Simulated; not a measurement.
Al$_{3}$Ni: reading a single point

```
CELL_PARAMETERS angstrom
1.91173 5.73520 -8.26281
3.82346 0.00000 0.00000
-1.91173 1.91173 8.26281
ATOMIC_POSITIONS crystal
Al 0.12500 0.25000 0.62500
Al 0.62500 0.25000 0.12500
Al 0.37500 0.75000 0.87500
Al 0.87500 0.75000 0.37500
Ni 0.44025 0.11950 0.67925
Ni 0.94025 0.11950 0.17925
Ni 0.05975 0.88050 0.82075
Ni 0.55975 0.88050 0.32075
Al 0.25000 0.00000 0.25000
Al 0.75000 0.00000 0.75000
Al 0.00000 0.50000 0.00000
Al 0.50000 0.50000 0.50000
Al 0.31700 0.36600 0.04900
Al 0.81700 0.36600 0.54900
Al 0.18300 0.63400 0.45100
Al 0.68300 0.63400 0.95100
```

Method: PBE, no spin polarisation; PAW, plane waves to 420 eV, 5×5×5 Γ-centred mesh, gaussian occupations (width 0.087 eV), atoms fixed.

Formation energy: -0.15 eV an atom against the elements' usual phases (free molecules for gases, crystals otherwise, with no correction for O₂ or N₂), so it is bound against them; other compounds may still compete. Relaxing would lower it.
Stress: The pressure is -4.7 GPa (compression positive), so with the atoms held at these fractions the cell would first shrink; the forces are large, so a full relaxation may end otherwise. The principal stresses -9.9, -2.2, -2.1 GPa differ, so its shape would change too.
Forces: The largest is on Al13 (and as large on other atoms): 1.20 eV/Å, components (0.00, 0.01, 1.20). It makes 135° with the line to a nearest neighbour, Al1 at 2.71 Å, pointing away from it.
Electronic structure: It is a metal, with about 8.5 states/eV a cell as the mean within 0.25 eV of the Fermi level, mostly Ni d (35 %), Al p (33 %) and Al s (20 %).

Origin: a known structure type with other elements, at an estimated volume, so it need not be a known compound. Caveats: no spin polarisation, so a magnetic state may lie lower; the k mesh is coarse if the cell is a metal.

Run time: the run behind this (16 atoms in its input) needed 76 s (wall time) on one thread (processor not recorded). The program was a development build.
